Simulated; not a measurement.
# Trial structures of TaSiF: starts and ends

Computed with DFT PBE, scalar-relativistic, plane waves, PAW. Settings: cutoff 420 eV, Γ-centred meshes spaced at most about 0.3 Å⁻¹, and about 0.25 Å⁻¹ or finer for metals (2π included), Gaussian smearing. No spin polarisation in the final relaxations.

Each guess was relaxed in cell and atoms at zero pressure, within the symmetry of its start. These are static total energies at zero pressure. Coordination counts F atoms around Si and Ta (those within 1.25 times the shortest such distance or 1.15 times the sum of covalent radii, 1.27 where that leaves under three; the shortest distance is added where it exceeds 1.18 times the sum of covalent radii).

```
guess    made from  start group  V start (Å³/atom)  end group  V end (Å³/atom)           coordination at the end  gap on mesh (eV)  E over the lowest end (meV/atom)
    1  random cell       P4/mmm               15.6     P4/mmm             17.3             Ta 8 from 3.2 Å, Si 2                 0                               923
    2   SrLiN type     P4_2/mmc               15.2          ?                ?                                 ?                 ?                                 ?
    3  random cell       P4/mmm               17.6     P4/mmm             16.6  Ta 8 from 3.5 Å, Si 4 from 2.1 Å                 0                              1192
    4    YPPt type        P-6m2               13.8      P-6m2             14.1  Ta 6 from 2.8 Å, Si 3 from 2.5 Å                 0                               556
    5  random cell       P4/mmm               15.7     P4/mmm             17.7             Ta 2, Si 8 from 3.3 Å                 0                                 0
```

Guess 2 as it starts:

```
Ta Si F
1.0
     3.69808    0.00000    0.00000
     0.00000    3.69808    0.00000
     0.00000    0.00000    6.65858
Ta Si F
2 2 2
Direct
  0.50000 0.50000 0.50000
  0.50000 0.50000 0.00000
  0.00000 0.00000 0.75000
  0.00000 0.00000 0.25000
  0.00000 0.50000 0.00000
  0.50000 0.00000 0.50000
```

Task: Fill in the missing row: what does this guess relax into, and where does it rank?

Result: It ends in space group P4_2/mmc (No. 131), with a = 4.029 Å, c = 5.731 Å, 15.5 Å³/atom and no gap. It lies 0.84 eV/atom over the lowest end, above guess 4 and below guess 1. The shortest distance is 2.01 Å (Ta–F) in this end and 2.07 Å (Ta–F) in the lowest (guess 5).

```
CELL_PARAMETERS angstrom
4.02872 0.00000 0.00000
0.00000 4.02872 0.00000
0.00000 0.00000 5.73109
ATOMIC_POSITIONS crystal
Ta 0.50000 0.50000 0.50000
Ta 0.50000 0.50000 0.00000
Si 0.00000 0.00000 0.75000
Si 0.00000 0.00000 0.25000
F 0.00000 0.50000 0.00000
F 0.50000 0.00000 0.50000
```

The zero of energy is the elements' standard structures at the same level (F₂ as a molecule); no fitted shifts are applied.

Task: Is the lowest end bound against the elements?

Result: Yes: its formation energy is −0.97 eV/atom. Whether it is stable depends on the other phases of the system, which aren't compared here.

These runs have no spin–orbit coupling, which can matter for Ta. Cells relaxed within their symmetry can be saddle points. A lower structure may well exist outside this small set. Some structure types and database cells were kept out of the candidates from the start, so a known form may be missing.

Time and hardware: 5 of the runs behind this (PBE cell relaxation; inputs of 3 to 6 atoms) took 80 s to 3.2 min of wall time each (median 2.5 min), on one thread of Arm Neoverse N1. Launch command: `dft run input.yaml --threads 1 --pin off --max-ram 2560MiB --backend cpu --events-out ev --progress --plain --runs-dir out`. The hosts were shared, so the times are rough. The program was a development build.
